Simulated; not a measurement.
Method: DFT PBE, scalar-relativistic, plane waves, PAW. All cells share a 420 eV cutoff and Γ-centred k meshes spaced about 0.3 Å⁻¹ or finer (0.25 for metals, 2π included). No spin polarisation.

Temperature and zero-point effects are left out.

Two relaxed structures of Lu2NF3:

1.

```xyz
12
Lattice="5.9808 0.0000 0.0000 0.0000 3.8271 0.0000 -0.8281 0.0000 7.0035" Properties=species:S:1:pos:R:3 pbc="T T T"
Lu    4.3747    0.9568    0.9614
Lu    0.7780    2.8703    6.0421
Lu    3.8215    2.8703    3.9284
Lu    1.3312    0.9568    3.0751
N     1.6582    2.8703    4.1170
N     3.4945    0.9568    2.8865
F     0.7107    0.9568    0.8273
F    -0.2226    0.9568    4.9636
F     4.4419    2.8703    6.1761
F     5.3753    2.8703    2.0398
F     3.0652    2.8703    0.7563
F     2.0875    0.9568    6.2471
```

2.

```xyz
12
Lattice="5.4844 0.0000 0.0000 0.0000 5.4844 0.0000 0.0000 0.0000 5.4844" Properties=species:S:1:pos:R:3 pbc="T T T"
Lu    4.3102    1.1742    2.7422
Lu    1.1742    4.3102    2.7422
Lu    1.1742    1.1742    0.0000
Lu    4.3102    4.3102    0.0000
N     0.0000    0.0000    4.1133
N     0.0000    0.0000    1.3711
F     0.0000    2.7422    4.1133
F     2.7422    0.0000    4.1133
F     2.7422    0.0000    1.3711
F     0.0000    2.7422    1.3711
F     2.7422    2.7422    4.1133
F     2.7422    2.7422    1.3711
```

**Question.** Which form is favoured at zero pressure, and by what margin per atom?

**Answer.** Cell 2 is lower, by 25 meV/atom. Cell 1 has space group P2_1/m (No. 11), 13.4 Å³/atom and a gap of 3.15 eV on its mesh; cell 2 has space group P4_2/mcm (No. 132), 13.7 Å³/atom and a gap of 2.13 eV. Counting F or N atoms around Lu (for each partner element, those within 1.25 times its shortest distance or 1.15 times the sum of covalent radii, where it is the nearest in units of that sum or under 1.3; a plus sign parts groups by distance over the sum of covalent radii; a slash parts the counts of unlike sites), cell 1 has Lu 5+2/7+2 and cell 2 has Lu 2+6. Both come from trial cells of a structure search, whose lowest cell (P2_1, 14.3 Å³/atom) lies 11 meV/atom below the lower of the two.

Kohn–Sham gaps at this level usually fall short of measured ones. Cells relaxed within their symmetry can be saddle points. Some types were kept out of the candidates beforehand, so the set may lack a known form.

Time and hardware: 3 of the runs behind this (PBE cell relaxation; inputs of 12 atoms) took 78 s to 4.6 min of wall time each, on 1 to 4 threads of Intel Xeon Platinum 8488C (Sapphire Rapids). Launch command of the longest: `dft run input.yaml --threads 1 --pin off --max-ram 2560MiB --backend cpu --events-out ev --progress --plain --runs-dir out`. The hosts were shared, and the program was a development build.
